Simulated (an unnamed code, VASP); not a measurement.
**Two plane-wave programs on MoP**

Contents of INCAR:

```
SYSTEM = MoP
PREC = Accurate
ENCUT = 520
EDIFF = 1E-8
ISMEAR = -1
SIGMA = 0.05
LREAL = .False.
LASPH = .True.
NELM = 100
ALGO = Normal
ISIF = 2
LWAVE = .False.
LCHARG = .False.
GGA = PE
LEFG = .True.
NBANDS = 16
```

Contents of KPOINTS:

```
Automatic mesh
0
Gamma
  12 12 12
  0 0 0
```

Contents of POSCAR:

```
MoP
1.0
    0.0000000000      2.4591592492      2.4591592492
    2.4591592492      0.0000000000      2.4591592492
    2.4591592492      2.4591592492      0.0000000000
Mo P
1 1
Direct
    0.0000000000      0.0000000000      0.0000000000
    0.5000000000      0.5000000000      0.5000000000
```

Input for the unnamed code:

```yaml
crystal:
  lattice:
    - [0.0, 2.4591592492, 2.4591592492]
    - [2.4591592492, 0.0, 2.4591592492]
    - [2.4591592492, 2.4591592492, 0.0]
  atoms:
    - { symbol: Mo, position: [0.0, 0.0, 0.0] }
    - { symbol: P, position: [0.5, 0.5, 0.5] }
kpoints:
  mp_grid: { grid: [12, 12, 12] }
scf:
  occupations: { method: fermi_dirac, width: 0.05 }
hamiltonian:
  xc: pbe
  pseudopotentials: { kind: paw }
output:
  forces: true
  stress: true
  eigenvalues: true
  efg: { contact_densities: true }
```

Change from the starting cell: volume scaled by 0.98, PAW files.

Alike in both runs: task electric field gradients; functional PBE; k mesh 12 × 12 × 12; occupations fermi-dirac, width 0.05 eV; no spin polarisation.

|  | VASP | unnamed code |
| --- | --- | --- |
| version | VASP 6.6.1 | unnamed code |
| potentials or method | VASP PAW PBE potentials, release 64 (Mo_sv, P) | PAW with the unnamed code's default frozen-core files, scalar-relativistic |
| plane-wave cutoff (eV) | 520 | 420 |
| valence electrons in the cell | 19 | 19 |

```csv
,VASP,unnamed code,unnamed code less VASP
pressure (GPa),4.0,4.0,-0.10
Vzz of the field gradient on the site that differs most (V/Å²),0.0,0.0,0.00
```

The unnamed code warned: «gradients_without_spin_orbit».

How long it took:

- unnamed code: 2.2 s of wall time on 1 thread (processor not recorded), started by `dft run input.yaml --threads 1 --pin off --max-ram 2048MiB --backend cpu --events-out ev --progress --plain --runs-dir out`.

Each run was timed once on a host shared with other jobs, which can slow it. A run may also have computed things that aren't shown. The unnamed code was a development build.
